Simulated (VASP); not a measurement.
# Band-edge properties of Te2Mo (P-6m2), part 4 of 11

The runs below take Te2Mo at its given cell and follow the band edges through several levels. The start is a computed cell from the Materials Project.

VASP 6.6.1, plane waves and PAW; the level of theory is named at each step.

So far, least gap on mesh and path (eV): step 3 (bands on a dense mesh, LDA) 1.01; step 5 (bands with spin-orbit coupling, LDA, spin-orbit coupling) 0.880.

### 7. Dielectric tensor, Born charges and zone-centre modes

This step: LDA; plane waves and PAW (Te, Mo_sv) (VASP 6.6.1).

Perturbation theory gives the screening, the Born charges and the zone-centre modes; it wants a tight threshold.

INCAR reads:

```
SYSTEM = Te2Mo
PREC = Accurate
ENCUT = 400
EDIFF = 1E-08
NELM = 100
ISMEAR = 0
SIGMA = 0.02
LREAL = .FALSE.
ALGO = Normal
GGA = CA
NBANDS = 19
LORBIT = 11
LWAVE = .FALSE.
LCHARG = .FALSE.
KPAR = 4
IBRION = 8
LEPSILON = .TRUE.
```

POSCAR reads:

```
Te2Mo
1.0
    3.5602327790      0.0000000000      0.0000000000
   -1.7801163900      3.0832520300      0.0000000000
    0.0000000000      0.0000000000     17.5240580000
Te Mo
2 1
Direct
    0.3333333330      0.6666666670      0.8993648990
    0.3333333330      0.6666666670      0.1006351010
    0.0000000000      0.0000000000      0.0000000000
```

KPOINTS reads:

```
Automatic mesh
0
Gamma
12 12 4
0 0 0
```

PAW data sets: Te and Mo_sv (LDA family, release 64).

The run is started by

```
> mpirun -np 4 vasp_std
```

Output:

```text
[... set-up lines as in an earlier step ...]
 entering main loop
       N       E                     dE             d eps       ncg     rms          rms(c)
DAV:   1     0.117848210250E+03    0.11785E+03   -0.10388E+04  2974   0.902E+02
DAV:   2    -0.138036894749E+02   -0.13165E+03   -0.12878E+03  2889   0.214E+02
DAV:   3    -0.209623436604E+02   -0.71587E+01   -0.70819E+01  2849   0.429E+01
DAV:   4    -0.211455420165E+02   -0.18320E+00   -0.18303E+00  3166   0.686E+00
DAV:   5    -0.211472190492E+02   -0.16770E-02   -0.16770E-02  2849   0.709E-01    0.156E+01
DAV:   6    -0.207079600026E+02    0.43926E+00   -0.47023E+00  2327   0.132E+01    0.615E+00
DAV:   7    -0.206372972913E+02    0.70663E-01   -0.40797E+00  2412   0.107E+01    0.460E+00
DAV:   8    -0.204238749616E+02    0.21342E+00   -0.98270E-01  2433   0.565E+00    0.126E+00
DAV:   9    -0.204236804304E+02    0.19453E-03   -0.73785E-02  2676   0.149E+00    0.687E-01
DAV:  10    -0.204200879830E+02    0.35924E-02   -0.20473E-02  2431   0.925E-01    0.133E-01
DAV:  11    -0.204202608490E+02   -0.17287E-03   -0.74641E-04  2599   0.172E-01    0.760E-02
DAV:  12    -0.204204260340E+02   -0.16518E-03   -0.78771E-05  2545   0.466E-02    0.616E-02
DAV:  13    -0.204205981684E+02   -0.17213E-03   -0.45759E-04  2312   0.118E-01    0.555E-02
DAV:  14    -0.204206740703E+02   -0.75902E-04   -0.22859E-05  2598   0.227E-02    0.368E-02
DAV:  15    -0.204207547077E+02   -0.80637E-04   -0.54092E-05  2265   0.348E-02    0.553E-03
DAV:  16    -0.204207993281E+02   -0.44620E-04   -0.62528E-06  2583   0.785E-03    0.284E-03
DAV:  17    -0.204208586258E+02   -0.59298E-04   -0.39084E-06  2470   0.484E-03    0.437E-03
DAV:  18    -0.204209012049E+02   -0.42579E-04   -0.20761E-06  2493   0.383E-03    0.273E-03
DAV:  19    -0.204209094552E+02   -0.82503E-05   -0.27537E-07  2566   0.247E-03    0.359E-04
DAV:  20    -0.204209137470E+02   -0.42918E-05   -0.19029E-07  2292   0.134E-03    0.106E-03
DAV:  21    -0.204209143444E+02   -0.59740E-06   -0.17493E-08  2205   0.443E-04    0.402E-04
DAV:  22    -0.204209144326E+02   -0.88173E-07   -0.33716E-09  1796   0.310E-04    0.125E-04
DAV:  23    -0.204209144622E+02   -0.29603E-07   -0.11539E-09  1773   0.132E-04    0.352E-05
DAV:  24    -0.204209144636E+02   -0.13888E-08   -0.36745E-11  1439   0.405E-05
   1 F= -.20420914E+02 E0= -.20420914E+02  d E =-.604942E-98
 Linear response reoptimize wavefunctions to high precision
DAV:   1    -0.204209144637E+02   -0.15098E-09    0.54653E-13  1481   0.177E-05
DAV:   2    -0.204209144637E+02    0.10914E-10    0.15319E-11  1401   0.825E-06
 Linear response G [H, r] |phi>, progress :
  Direction:   1
       N       E                     dE             d eps       ncg     rms
RMM:   1    -0.144230494981E+03   -0.14423E+03   -0.11977E+01  3991   0.244E+02
RMM:   2    -0.136391921763E+03    0.78386E+01   -0.48023E+01  3521   0.379E+01
RMM:   3    -0.136839439715E+03   -0.44752E+00   -0.33970E+00  4033   0.974E+00
RMM:   4    -0.136860958854E+03   -0.21519E-01   -0.43079E-01  4287   0.266E+00
RMM:   5    -0.136859542543E+03    0.14163E-02   -0.26095E-02  4445   0.794E-01
RMM:   6    -0.136859677939E+03   -0.13540E-03   -0.45318E-03  4574   0.274E-01
RMM:   7    -0.136859657544E+03    0.20394E-04   -0.19349E-04  4545   0.541E-02
RMM:   8    -0.136859661555E+03   -0.40101E-05   -0.15046E-05  4541   0.194E-02
RMM:   9    -0.136859659855E+03    0.16999E-05   -0.94093E-05  4496   0.890E-03
RMM:  10    -0.136859659985E+03   -0.13035E-06   -0.65301E-05  4170   0.465E-03
RMM:  11    -0.136859659817E+03    0.16831E-06   -0.14292E-04  4056   0.384E-03
RMM:  12    -0.136859659781E+03    0.35437E-07   -0.41109E-05  3601   0.357E-03
RMM:  13    -0.136859659856E+03   -0.74439E-07   -0.17890E-05  3021   0.350E-03
RMM:  14    -0.136859659950E+03   -0.93894E-07   -0.51505E-05  2626   0.349E-03
RMM:  15    -0.136859659999E+03   -0.48982E-07   -0.80800E-05  2339   0.348E-03
 Linear response G [H, r] |phi>, progress :
  Direction:   2
       N       E                     dE             d eps       ncg     rms
RMM:   1    -0.147478492504E+03   -0.14748E+03   -0.10805E+02  4054   0.243E+02
RMM:   2    -0.144534418276E+03    0.29441E+01   -0.52359E+01  3484   0.375E+01
RMM:   3    -0.144937738858E+03   -0.40332E+00   -0.37192E+00  4022   0.965E+00
RMM:   4    -0.144956934689E+03   -0.19196E-01   -0.34660E-01  4254   0.242E+00
RMM:   5    -0.144956380000E+03    0.55469E-03   -0.20232E-02  4392   0.714E-01
RMM:   6    -0.144956613682E+03   -0.23368E-03   -0.39825E-03  4543   0.250E-01
RMM:   7    -0.144956524207E+03    0.89475E-04   -0.86051E-05  4527   0.505E-02
RMM:   8    -0.144956542896E+03   -0.18689E-04   -0.11947E-04  4551   0.187E-02
RMM:   9    -0.144956538069E+03    0.48269E-05   -0.27887E-04  4473   0.914E-03
RMM:  10    -0.144956538039E+03    0.30399E-07   -0.15652E-05  4192   0.512E-03
RMM:  11    -0.144956537443E+03    0.59581E-06   -0.83396E-06  4048   0.440E-03
RMM:  12    -0.144956537441E+03    0.23312E-08   -0.51706E-05  3655   0.416E-03
RMM:  13    -0.144956537347E+03    0.94007E-07   -0.25767E-05  3018   0.410E-03
RMM:  14    -0.144956537366E+03   -0.19460E-07   -0.50368E-05  2571   0.409E-03
 Linear response G [H, r] |phi>, progress :
  Direction:   3
       N       E                     dE             d eps       ncg     rms
RMM:   1    -0.148219592688E+03   -0.14822E+03    0.19205E+01  4037   0.250E+02
RMM:   2    -0.141119265128E+03    0.71003E+01   -0.48896E+01  3384   0.362E+01
RMM:   3    -0.141523438950E+03   -0.40417E+00   -0.44291E+00  3949   0.102E+01
RMM:   4    -0.141537687834E+03   -0.14249E-01   -0.43394E-01  4132   0.299E+00
RMM:   5    -0.141538132846E+03   -0.44501E-03   -0.39754E-02  4220   0.913E-01
RMM:   6    -0.141538410838E+03   -0.27799E-03   -0.69161E-03  4265   0.320E-01
RMM:   7    -0.141538377698E+03    0.33140E-04   -0.44368E-04  4298   0.679E-02
RMM:   8    -0.141538375091E+03    0.26068E-05   -0.12011E-04  4241   0.242E-02
RMM:   9    -0.141538375271E+03   -0.18020E-06   -0.20768E-04  4024   0.103E-02
RMM:  10    -0.141538375325E+03   -0.53659E-07   -0.12714E-04  3726   0.618E-03
RMM:  11    -0.141538375354E+03   -0.28695E-07   -0.75820E-05  3501   0.513E-03
RMM:  12    -0.141538375337E+03    0.16585E-07   -0.11091E-04  3187   0.481E-03
RMM:  13    -0.141538375396E+03   -0.58735E-07    0.55132E-05  2620   0.471E-03
RMM:  14    -0.141538375360E+03    0.36147E-07   -0.14089E-05  2326   0.469E-03
 Linear response to external field (no local field effect), progress :
  Direction:   1
       N       E                     dE             d eps       ncg     rms          rms(c)
RMM:   1    -0.374717378913E+01   -0.37472E+01   -0.24291E+01  5180   0.778E+00
[...]
RMM:  19    -0.307312871916E+00   -0.31760E-06    0.28965E-06  2806   0.174E-04    0.251E-05
RMM:  20    -0.307313636142E+00   -0.76423E-06    0.66984E-07  2495   0.146E-04    0.146E-05
RMM:  21    -0.307313131627E+00    0.50451E-06    0.98310E-07  2038   0.138E-04    0.266E-06
 change of polarisation eV/A/(eV/A) component  3 :     0.000     0.000     0.581
 dielectric tensor                  component  3 :     0.000     0.000     1.547
 Linear response DOF=           4
 Linear response progress:
  Degree of freedom:   1/  4
       N       E                     dE             d eps       ncg     rms          rms(c)
RMM:   1    -0.428276811983E-01   -0.42828E-01   -0.85540E-03 27598   0.980E-01
RMM:   2    -0.389577621665E-01    0.38699E-02   -0.41067E-03 18752   0.320E-01    0.788E-02
RMM:   3    -0.389989356947E-01   -0.41174E-04   -0.25335E-04 19149   0.805E-02    0.435E-02
RMM:   4    -0.389947003295E-01    0.42354E-05   -0.17291E-05 19814   0.246E-02    0.267E-02
RMM:   5    -0.389943697891E-01    0.33054E-06   -0.62716E-06 18722   0.157E-02    0.279E-03
RMM:   6    -0.389874870333E-01    0.68828E-05   -0.53340E-07 20043   0.425E-03    0.910E-04
RMM:   7    -0.389857571405E-01    0.17299E-05   -0.27841E-07 20883   0.114E-03    0.761E-04
RMM:   8    -0.389850246133E-01    0.73253E-06   -0.16256E-07 19871   0.332E-04    0.971E-05
RMM:   9    -0.389850544806E-01   -0.29867E-07   -0.62244E-08 20338   0.160E-04    0.396E-05
RMM:  10    -0.389850344368E-01    0.20044E-07   -0.21466E-08 19990   0.946E-05    0.275E-05
RMM:  11    -0.389850051951E-01    0.29242E-07   -0.27546E-08 20627   0.739E-05    0.273E-06
RMM:  12    -0.389849936899E-01    0.11505E-07   -0.18079E-08 22685   0.620E-05    0.181E-06
RMM:  13    -0.389850065118E-01   -0.12822E-07   -0.26227E-09 18126   0.574E-05    0.794E-07
RMM:  14    -0.389849927852E-01    0.13727E-07   -0.34417E-09 14257   0.567E-05    0.302E-07
RMM:  15    -0.389849960790E-01   -0.32938E-08   -0.87042E-09 12049   0.566E-05    0.175E-07
 first order change of Fermi-energy   0.26448E-04
 force on displaced ion       1 direction 1 :  -6.885   0.000  -0.000
 Born effective charge ion    1 direction 1 :   1.634   0.000  -0.000
 Linear response progress:
  Degree of freedom:   2/  4
       N       E                     dE             d eps       ncg     rms          rms(c)
RMM:   1    -0.870129077301E-01   -0.87013E-01    0.20470E-02  6443   0.111E+00
RMM:   2    -0.823214840084E-01    0.46914E-02   -0.58848E-03  4433   0.353E-01    0.189E-01
RMM:   3    -0.821806913601E-01    0.14079E-03   -0.93959E-04  4100   0.171E-01    0.170E-01
RMM:   4    -0.821162236564E-01    0.64468E-04   -0.16159E-04  4084   0.770E-02    0.112E-01
RMM:   5    -0.821188832051E-01   -0.26595E-05   -0.79716E-05  4063   0.555E-02    0.963E-02
RMM:   6    -0.820863043150E-01    0.32579E-04   -0.62205E-05  4071   0.504E-02    0.780E-03
RMM:   7    -0.820872444549E-01   -0.94014E-06   -0.54609E-06  4749   0.122E-02    0.680E-03
RMM:   8    -0.820860481901E-01    0.11963E-05   -0.58939E-07  4509   0.323E-03    0.117E-02
RMM:   9    -0.820913976772E-01   -0.53495E-05   -0.17865E-06  4272   0.506E-03    0.418E-03
RMM:  10    -0.820916132455E-01   -0.21557E-06   -0.49370E-07  4353   0.113E-03    0.328E-03
RMM:  11    -0.820929193549E-01   -0.13061E-05   -0.51515E-08  4194   0.622E-04    0.188E-03
RMM:  12    -0.820964747069E-01   -0.35554E-05   -0.17637E-07  4500   0.840E-04    0.137E-03
RMM:  13    -0.820971028086E-01   -0.62810E-06   -0.20054E-07  4582   0.406E-04    0.766E-04
RMM:  14    -0.820977488120E-01   -0.64600E-06   -0.12491E-07  4812   0.446E-04    0.485E-04
RMM:  15    -0.820978379607E-01   -0.89149E-07   -0.19003E-07  4660   0.228E-04    0.282E-04
RMM:  16    -0.820979664785E-01   -0.12852E-06   -0.11088E-07  5192   0.292E-04    0.580E-05
RMM:  17    -0.820979558376E-01    0.10641E-07   -0.96692E-08  4948   0.151E-04    0.851E-05
RMM:  18    -0.820979856272E-01   -0.29790E-07   -0.14679E-08  4863   0.119E-04    0.574E-05
RMM:  19    -0.820979848959E-01    0.73130E-09    0.38500E-08  4844   0.101E-04    0.283E-05
 first order change of Fermi-energy   0.15760E+02
 force on displaced ion       1 direction 3 :   0.000   0.000 -12.827
 Born effective charge ion    1 direction 3 :   0.000   0.000   0.138
 Linear response progress:
  Degree of freedom:   3/  4
       N       E                     dE             d eps       ncg     rms          rms(c)
RMM:   1    -0.860041852542E+00   -0.86004E+00    0.33988E-01  9064   0.264E+01
RMM:   2    -0.685357308010E+00    0.17468E+00   -0.29285E-01 12192   0.375E+00    0.130E-01
RMM:   3    -0.690600969739E+00   -0.52437E-02   -0.19357E-02 15244   0.823E-01    0.685E-02
RMM:   4    -0.690199427223E+00    0.40154E-03   -0.44861E-04 18077   0.144E-01    0.320E-02
RMM:   5    -0.690067129800E+00    0.13230E-03   -0.37019E-05 17801   0.365E-02    0.464E-03
RMM:   6    -0.690098108342E+00   -0.30979E-04   -0.43748E-06 18434   0.117E-02    0.145E-03
RMM:   7    -0.690113461702E+00   -0.15353E-04    0.38528E-06 18583   0.477E-03    0.813E-04
RMM:   8    -0.690119532980E+00   -0.60713E-05    0.14977E-06 17429   0.223E-03    0.413E-04
RMM:   9    -0.690122486342E+00   -0.29534E-05    0.90987E-07 18251   0.114E-03    0.517E-05
RMM:  10    -0.690122039813E+00    0.44653E-06    0.93639E-07 19152   0.579E-04    0.323E-05
RMM:  11    -0.690122443666E+00   -0.40385E-06    0.46774E-07 18207   0.357E-04    0.185E-05
RMM:  12    -0.690122930377E+00   -0.48671E-06    0.22743E-07 17573   0.264E-04    0.518E-06
RMM:  13    -0.690122822771E+00    0.10761E-06    0.11603E-07 18100   0.190E-04    0.506E-06
RMM:  14    -0.690122875345E+00   -0.52575E-07    0.60852E-08 18259   0.158E-04    0.342E-06
RMM:  15    -0.690122906713E+00   -0.31368E-07    0.36828E-08 19336   0.139E-04    0.255E-06
RMM:  16    -0.690122959809E+00   -0.53096E-07   -0.81026E-09 18086   0.130E-04    0.185E-06
RMM:  17    -0.690122952270E+00    0.75392E-08   -0.62210E-10 14909   0.123E-04    0.247E-06
 first order change of Fermi-energy   0.29428E-02
 force on displaced ion       3 direction 1 : -14.359  -0.001   0.000
 Born effective charge ion    3 direction 1 :  -3.270   0.001   0.000
 Linear response progress:
  Degree of freedom:   4/  4
       N       E                     dE             d eps       ncg     rms          rms(c)
RMM:   1    -0.991283777129E+00   -0.99128E+00    0.76540E-01  2965   0.268E+01
RMM:   2    -0.818477987154E+00    0.17281E+00   -0.29622E-01  3776   0.344E+00    0.146E-01
RMM:   3    -0.823574425533E+00   -0.50964E-02   -0.20253E-02  4267   0.769E-01    0.834E-02
RMM:   4    -0.822998232717E+00    0.57619E-03   -0.34393E-04  4842   0.129E-01    0.503E-02
RMM:   5    -0.822561540098E+00    0.43669E-03   -0.25750E-05  5031   0.406E-02    0.787E-03
RMM:   6    -0.822622459326E+00   -0.60919E-04   -0.10647E-05  4989   0.124E-02    0.427E-03
RMM:   7    -0.822634211498E+00   -0.11752E-04    0.10034E-05  5061   0.416E-03    0.231E-03
RMM:   8    -0.822637762375E+00   -0.35509E-05    0.32385E-06  4824   0.189E-03    0.925E-04
RMM:   9    -0.822636652994E+00    0.11094E-05    0.89786E-07  4781   0.130E-03    0.443E-04
RMM:  10    -0.822637002092E+00   -0.34910E-06    0.89325E-08  4969   0.647E-04    0.162E-04
RMM:  11    -0.822638151854E+00   -0.11498E-05    0.90418E-08  4737   0.694E-04    0.262E-04
RMM:  12    -0.822637900423E+00    0.25143E-06   -0.56035E-07  5039   0.345E-04    0.634E-05
RMM:  13    -0.822637713142E+00    0.18728E-06    0.84723E-08  5169   0.278E-04    0.412E-05
RMM:  14    -0.822637540691E+00    0.17245E-06   -0.26222E-07  5148   0.284E-04    0.536E-05
RMM:  15    -0.822637586830E+00   -0.46139E-07    0.10816E-08  5298   0.180E-04    0.209E-05
RMM:  16    -0.822637657129E+00   -0.70299E-07   -0.86735E-08  4942   0.162E-04    0.108E-05
RMM:  17    -0.822637649742E+00    0.73871E-08   -0.79632E-09  5272   0.143E-04    0.266E-06
 first order change of Fermi-energy   0.16015E+02
 force on displaced ion       3 direction 3 :   0.000   0.000 -22.314
 Born effective charge ion    3 direction 3 :  -0.000   0.000  -0.278
 Born effective charges drift removed
 Linear response finished
```

Run time: 13 min. Hardware: 4 MPI ranks of Intel Xeon Platinum 8488C (Sapphire Rapids), shared host; peak memory 6.1 GiB.

[end of part 4 of 11]

[Lines on the potential files, build, host, timing and source positions are cut from VASP's logs without a mark.]

[Logs are printed without paths, hosts, clocks, repeated set-up lines and the standing remarks that a program may print on its own settings, such as how far it seeks lower states.]

[Hosts, paths, dates, database ids (printed as entryN), source tags and the programs' standing remarks are cut or masked in the printed files.]

[In band tables of VASP the shares of atoms and orbitals are scaled to a sum of 1 inside the atoms' spheres.]

[Gaps and slopes under strain along one axis are those of the sampled path and mesh points; where strain splits equal valleys, another of them can be the edge.]
